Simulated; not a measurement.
The calculation used an electronic-structure code, DFT PBE, scalar-relativistic, plane waves, PAW. All cells share a 420 eV cutoff and Γ-centred k meshes spaced at most about 0.3 Å⁻¹ (about 0.25 or finer for metals, 2π included). No spin polarisation.

Temperature and zero-point effects are left out.

Two relaxed structures of Mg3Si2N:

A.

```
CELL_PARAMETERS angstrom
4.45165 0.00000 0.00000
-2.22582 3.85524 0.00000
0.00000 0.00000 5.48169
ATOMIC_POSITIONS crystal
Mg 0.66667 0.33333 0.88908
Mg 0.33333 0.66667 0.11092
Mg 0.00000 0.00000 0.50000
Si 0.66667 0.33333 0.39413
Si 0.33333 0.66667 0.60587
N 0.00000 0.00000 0.00000
```

B.

```
CELL_PARAMETERS angstrom
2.81479 0.00000 0.00000
0.00000 2.81479 0.00000
0.00000 0.00000 11.10469
ATOMIC_POSITIONS crystal
Mg 0.00000 0.00000 0.00000
Mg 0.00000 0.00000 0.61054
Mg 0.00000 0.00000 0.38946
Si 0.50000 0.50000 0.81320
Si 0.50000 0.50000 0.18680
N 0.50000 0.50000 0.50000
```

Task: Which form is favoured at zero pressure, and by what margin per atom?

Result: B is lower, by 275 meV/atom. A has space group P-3m1 (No. 164), 15.7 Å³/atom and no gap on its mesh; B has space group P4/mmm (No. 123), 14.7 Å³/atom and no gap. Counting Mg or Si atoms around N (for each partner element, those within 1.25 times its shortest distance or 1.15 times the sum of covalent radii, where it is the nearest in units of that sum or under 1.3; the shortest distance is added where it is long for a bond), A has N 8 from 2.6 Å and B has N 8. The denser one is the lower, and pressure would at first widen the difference. Even the lower one lies +0.08 eV/atom against the reference forms of the elements (uncorrected), a margin that errors in the energy of the gaseous reference can exceed. In A, around Mg on a site of symmetry 3m lie 3 N at 2.64 Å, 2 Si at 2.71–2.77 Å, 3 Mg at 2.84 Å, 3 Si at 3.00 Å and 3 Mg at 3.34 Å; around Si lie 5 Mg at 2.63–2.77 Å, 3 Si at 2.82 Å, 3 Mg at 3.00 Å and 3 N at 3.36 Å; around N lie 8 Mg at 2.64–2.74 Å and 6 Si at 3.36 Å; 1 more site not described. In B, Mg on a site of symmetry 4/mmm has 4 Mg at 2.81 Å and 8 Si at 2.87 Å; around Si lie 4 Si at 2.81 Å and 8 Mg at 2.87–3.00 Å; N is surrounded by 8 Mg at 2.34 Å and 4 N at 2.81 Å; 1 more site not described. Both come from invented guesses.

Cells relaxed within their symmetry can be saddle points.

Form B is favoured by 275 meV/atom, most plausibly because of the nitride environment. N has the same number of Mg neighbours in both forms, but they lie at 2.34 Å in B against 2.64–2.74 Å in A, where the cage is too large for effective Mg–N bonding. The stronger electrostatic attraction in B probably outweighs the repulsion between its close N neighbours. The Si–Si contacts are almost equal in the two forms and well beyond a normal single bond, so they hardly explain the preference.

The missing gap follows from the electron count: each primitive cell holds one formula unit with an odd number of valence electrons, which cannot fill bands completely without spin polarisation. It is therefore no sign of a particular bonding type.

Neither form contains Si–N bonds, whereas known silicon nitrides and MgSiN2 are built on strongly bonded SiN4 tetrahedra. This suggests that both arrangements miss the main source of cohesion available to these elements, so the ordering ranks two candidates without identifying the ground state of the composition.
